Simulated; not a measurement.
## Phases of AlAs at 62 GPa

Structure types of AlAs are relaxed in primitive cells with their symmetry kept at 62 GPa, on PAW files; LAPW relaxes the small cells further and takes the PAW cell for the others (marked *). The enthalpy is E + pV at zero temperature, without zero-point motion. Only the types listed were tried, and differences under about 5 meV/atom are mesh noise. The real phase may be another.

Computed with an electronic-structure code; functional PBE, scalar-relativistic. Settings: Fermi–Dirac smearing of 0.1 eV, no spin polarisation. Methods: LAPW: all electrons, basis error target 0.5 meV/atom; PAW: frozen-core files, cutoff 420 eV.

k meshes: rocksalt 15×15×15, CsCl 15×15×15, zincblende 13×13×13, wurtzite 10×10×6, NiAs 11×11×7.

Problem. Which type is lowest in enthalpy, and by how much?

Solution. NiAs, 45 meV/atom below rocksalt. The whole table:

```tsv
start type	ends as	a, b, c (Å)	V (Å³/atom)	H − H(lowest), LAPW (meV/atom)	same, PAW
rocksalt	rocksalt, Fm-3m	4.710, 4.710, 4.710	13.06	44.6	44.7
CsCl	CsCl, Pm-3m	2.909, 2.909, 2.909	12.31	67.1	67.6
zincblende	zincblende, F-43m	5.008, 5.008, 5.008	15.70	1068.9	1073.3
wurtzite*	wurtzite, P6_3mc	3.495, 3.495, 5.933	15.69	1071.2	1075.5
NiAs*	NiAs, P6_3/mmc	3.338, 3.338, 5.411	13.05	0.0	0.0
```

Problem. Split the lead of NiAs over rocksalt into energy and pV.

Solution. For rocksalt less NiAs: ΔE = +41.4 meV/atom, and p·ΔV = 62 GPa × +0.0083 Å³ × 6.242 meV/(GPa·Å³) = +3.2 meV/atom, together 44.6 meV/atom. NiAs wins on both counts.

Time and hardware: 10 timed runs behind this (inputs of 2 to 4 atoms) took 5.8 to 97 s of wall time each (median 31 s), on one thread of Arm Neoverse V2. Launch command: `dft run input.yaml --threads 1 --pin off --max-ram 3584MiB --backend cpu --events-out ev --progress --plain --runs-dir out`. The hosts were shared, so the times are rough. The program was a development build.
